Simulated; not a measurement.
All numbers below come from an electronic-structure code, DFT PBE, scalar-relativistic, plane waves, PAW. All cells share a 420 eV cutoff and Γ-centred k meshes spaced at most about 0.3 Å⁻¹ (about 0.25 or finer for metals, 2π included). No spin polarisation.

Each guess is relaxed in cell and atoms at zero pressure, on a coarse mesh first where it starts far from rest and then on a converged one. The steps can't lower the symmetry of the start, but it can rise. Energies are static (0 K, no zero-point motion).

Two unrelaxed guesses for SrSc₃Zn:

A.

```yaml
crystal:
  lattice:
    - [4.45049, 0.00000, 0.00000]
    - [0.00000, 4.45049, 0.00000]
    - [0.00000, 0.00000, 4.45049]
  atoms:
    - { symbol: Sr, position: [0.50000, 0.50000, 0.50000] }
    - { symbol: Sc, position: [0.50000, 0.50000, 0.00000] }
    - { symbol: Sc, position: [0.00000, 0.50000, 0.50000] }
    - { symbol: Sc, position: [0.50000, 0.00000, 0.50000] }
    - { symbol: Zn, position: [0.00000, 0.00000, 0.00000] }
```

B.

```yaml
crystal:
  lattice:
    - [4.28751, 0.00000, 0.00000]
    - [0.00000, 4.28751, 0.00000]
    - [0.00000, 0.00000, 4.45997]
  atoms:
    - { symbol: Sr, position: [0.50000, 0.50000, 0.50000] }
    - { symbol: Sc, position: [0.00000, 0.00000, 0.50000] }
    - { symbol: Sc, position: [0.50000, 0.00000, 0.00000] }
    - { symbol: Sc, position: [0.00000, 0.50000, 0.00000] }
    - { symbol: Zn, position: [0.00000, 0.00000, 0.00000] }
```

Problem. Do they relax into the same structure? If not, which is lower?

Solution. No. B ends lower, by 1.17 eV/atom. A: Pm-3m at 17.6 Å³/atom → Pm-3m (antiperovskite type) at 29.1 Å³/atom; B: P4/mmm at 16.4 Å³/atom → Pm-3m (antiperovskite type) at 29.3 Å³/atom. Counting all near atoms (those within 1.25 times the shortest distance at each site; a plus sign parts nearer from farther groups), the end of A has Sr 6, Sc 2, Zn 12+8 and the end of B has Sr 12+8, Sc 2, Zn 6. End of A. Conventional cell: a = 5.262 Å. Sr is surrounded by 6 Sc at 2.63 Å; Sc is surrounded by 2 Sr at 2.63 Å, 4 Zn at 3.72 Å and 8 Sc at 3.72 Å; around Zn lie 12 Sc at 3.72 Å. End of B. Conventional cell: a = 5.269 Å. Sr is surrounded by 12 Sc at 3.73 Å; Sc is surrounded by 2 Zn at 2.63 Å, 4 Sr at 3.73 Å and 8 Sc at 3.73 Å; Zn is surrounded by 6 Sc at 2.63 Å.

Cells without such a test can be saddle points. Shaken at random and relaxed again, the end of B falls into a cell with space group P4mm (No. 99), 64 meV/atom lower and the lowest form computed, so it is a saddle point or a shallow minimum. Even the lowest of the cells shown lies +0.21 eV/atom against the elements. Some types were kept out of the candidates beforehand, so the set may lack a known form.
